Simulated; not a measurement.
**Relaxing cobalt (diamond)**

All numbers below come from DFT, LDA (PW92), plane waves (420 eV) with PAW, scalar-relativistic. (PAW data from PBE, frozen cores regenerated.)

k-point mesh 11×11×11, Fermi-Dirac smearing 0.1 eV, no spin polarisation. Cell and atoms relax.

Starting structure:

```yaml
crystal:
  lattice:
    - [0.0, 2.4634331982, 2.4634331982]
    - [2.4634331982, 0.0, 2.4634331982]
    - [2.4634331982, 2.4634331982, 0.0]
  atoms:
    - { symbol: Co, position: [0.125, 0.125, 0.125] }
    - { symbol: Co, position: [0.875, 0.875, 0.875] }
hamiltonian:
  xc: lda
  pseudopotentials:
    kind: paw
    paw:
      Co: "pseudopotentials/Co.paw"
basis:
  ecutwfc: 420
  fft_grid_basis: typed
kpoints:
  mp_grid: { grid: [11, 11, 11], shift: [0, 0, 0] }
magnetization:
  spin_polarized: false
scf:
  occupations: { method: fermi_dirac, width: 0.1 }
relax:
  max_steps: 60
  f_tol: 0.01
  cell: {}
output:
  write_density: true
  write_potential: true
  elf: true
  volumetric_format: npy
```

The pressure at the start is -11.2 GPa. By how much does the volume change?

From 14.95 to 13.77 Å³ per atom, -7.9 %. The final cell has a = 4.794 Å.

How much energy does the relaxation gain?

44.6 meV per atom.

Path of the relaxation (the plane waves are chosen anew near the end, which can shift the energy a little):

```json
{"step": "0", "E − E(final) (meV/atom)": "44.65", "V (Å³/atom)": "14.949", "P (GPa)": "-11.23", "max force (eV/Å)": "0.000"}
{"step": "1", "E − E(final) (meV/atom)": "6.58", "V (Å³/atom)": "14.226", "P (GPa)": "-4.90", "max force (eV/Å)": "0.000"}
{"step": "2", "E − E(final) (meV/atom)": "-0.97", "V (Å³/atom)": "13.711", "P (GPa)": "0.84", "max force (eV/Å)": "0.000"}
{"step": "3", "E − E(final) (meV/atom)": "-1.06", "V (Å³/atom)": "13.780", "P (GPa)": "0.00", "max force (eV/Å)": "0.000"}
{"step": "4", "E − E(final) (meV/atom)": "0.02", "V (Å³/atom)": "13.780", "P (GPa)": "-0.10", "max force (eV/Å)": "0.000"}
{"step": "5", "E − E(final) (meV/atom)": "0.00", "V (Å³/atom)": "13.771", "P (GPa)": "0.00", "max force (eV/Å)": "0.000"}
{"step": "6", "E − E(final) (meV/atom)": "0.00", "V (Å³/atom)": "13.771", "P (GPa)": "0.00", "max force (eV/Å)": "0.000"}
```

Spin polarisation is off here; a magnetic state may lie lower.

The run behind this (2 atoms in its input) needed 6.4 s (wall time) on 2 threads of Arm Neoverse V2. The command was `dft run input.yaml --threads 2 --pin off --max-ram 5120MiB --backend cpu --events-out ev --progress --plain --runs-dir out`. The host was shared with other jobs. The program was a development build.
